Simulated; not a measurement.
Computed with DFT PBE, scalar-relativistic, plane waves, PAW. All cells share a 420 eV cutoff and Γ-centred k meshes spaced at most about 0.3 Å⁻¹ (about 0.25 or finer for metals, 2π included). No spin polarisation.

Temperature and zero-point effects are left out.

Question: Which of these relaxed structures of Li₂ZrO₂ is the lowest in energy?
A.

```cif
data_structure
_symmetry_space_group_name_H-M 'I4/mmm'
_symmetry_Int_Tables_number 139
_cell_length_a 2.9822
_cell_length_b 2.9822
_cell_length_c 10.1973
_cell_angle_alpha 90.000
_cell_angle_beta 90.000
_cell_angle_gamma 90.000
_cell_volume 90.69
loop_
_atom_site_label
_atom_site_type_symbol
_atom_site_symmetry_multiplicity
_atom_site_Wyckoff_symbol
_atom_site_fract_x
_atom_site_fract_y
_atom_site_fract_z
_atom_site_occupancy
Li1 Li 4 d 0.00000 0.50000 0.25000 1
Zr1 Zr 2 a 0.00000 0.00000 0.00000 1
O1 O 4 e 0.50000 0.50000 0.12614 1
```

B.

```cif
data_structure
_symmetry_space_group_name_H-M 'P6_3/mmc'
_symmetry_Int_Tables_number 194
_cell_length_a 3.2854
_cell_length_b 3.2854
_cell_length_c 18.3778
_cell_angle_alpha 90.000
_cell_angle_beta 90.000
_cell_angle_gamma 120.000
_cell_volume 171.79
loop_
_atom_site_label
_atom_site_type_symbol
_atom_site_symmetry_multiplicity
_atom_site_Wyckoff_symbol
_atom_site_fract_x
_atom_site_fract_y
_atom_site_fract_z
_atom_site_occupancy
Li1 Li 4 e 0.00000 0.00000 0.61788 1
Zr1 Zr 2 c 0.66667 0.33333 0.75000 1
O1 O 4 f 0.66667 0.33333 0.85842 1
```

Answer: B. The other, A, lies 118 meV/atom higher. Forms: B P6_3/mmc; A I4/mmm. Counting O atoms around Li and Zr (those within 1.25 times the shortest such distance or 1.15 times the sum of covalent radii, 1.27 where that leaves under three): B has Li 3, Zr 2; A has Li 4, Zr 8. Both come from invented guesses. The lowest form computed isn't among them: it has space group P-3m1 (No. 164), 9.7 Å³/atom and lies 163 meV/atom below the best shown.

Weakly bound directions are ill-defined at this level, which has no dispersion term (P6_3/mmc), and this can change margins and order among such cells. Cells relaxed within their symmetry can be saddle points. Some structure types and database cells were kept out of the candidates from the start, so a known form may be missing.
